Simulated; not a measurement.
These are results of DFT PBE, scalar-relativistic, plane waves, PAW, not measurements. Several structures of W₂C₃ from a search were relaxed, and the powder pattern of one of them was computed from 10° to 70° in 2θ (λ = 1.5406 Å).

Cu Kα1 powder pattern (kinematic, no thermal factors).
```tsv
2θ (°)	relative intensity
29.93	36
33.98	100
43.51	29
53.71	32
55.76	29
62.18	5
63.23	11
```

Task: Which structure gives it?
1.

```
W C
1.0
     2.93890    0.00000    0.00000
     0.00000    2.93890    0.00000
     0.00000    0.00000    5.96668
W C
2 3
Direct
  0.50000 0.00000 0.25176
  0.00000 0.50000 0.74824
  0.00000 0.00000 0.00000
  0.50000 0.00000 0.62907
  0.00000 0.50000 0.37093
```

2.

```
W C
1.0
     2.95576    0.00000    0.00000
    -1.47788    2.55976    0.00000
     0.00000    0.00000   12.82857
W C
4 6
Direct
  0.66667 0.33333 0.63825
  0.66667 0.33333 0.86175
  0.33333 0.66667 0.36175
  0.33333 0.66667 0.13825
  0.66667 0.33333 0.46183
  0.33333 0.66667 0.53817
  0.33333 0.66667 0.75000
  0.33333 0.66667 0.96183
  0.66667 0.33333 0.03817
  0.66667 0.33333 0.25000
```

3.

```
W C
1.0
     2.85096   -3.13071    0.00000
     2.85096    3.13071    0.00000
     0.00000    0.00000    2.99389
W C
2 3
Cartesian
  1.4255 -1.5654 1.4969
  1.4255 1.5654 1.4969
  2.8510 -0.7144 0.0000
  2.8510 0.7144 0.0000
  0.0000 0.0000 1.4969
```

Result: 1. Its strongest line, at 2θ = 33.98°, has d = λ/(2 sin θ) = 2.636 Å and is the (1 0 1) reflection of the conventional P-4m2 cell with a = 2.939 Å, c = 5.967 Å. The others have their strongest lines at 28.5° (Cmmm); 35.7° (P6_3/mmc). In energy it lies 123 meV/atom above the lowest of those shown.

These are computed cells and needn't be stable.

Cost: 3 of the runs behind this (PBE cell relaxation; inputs of 5 to 10 atoms) took 87 s to 2.9 min of wall time each, on one thread of Intel Xeon Platinum 8259CL (Skylake/Cascade Lake). Launch command: `dft run input.yaml --threads 1 --pin off --max-ram 2560MiB --backend cpu --events-out ev --progress --plain --runs-dir out`. The hosts were shared, so the times are rough. The program was a development build.
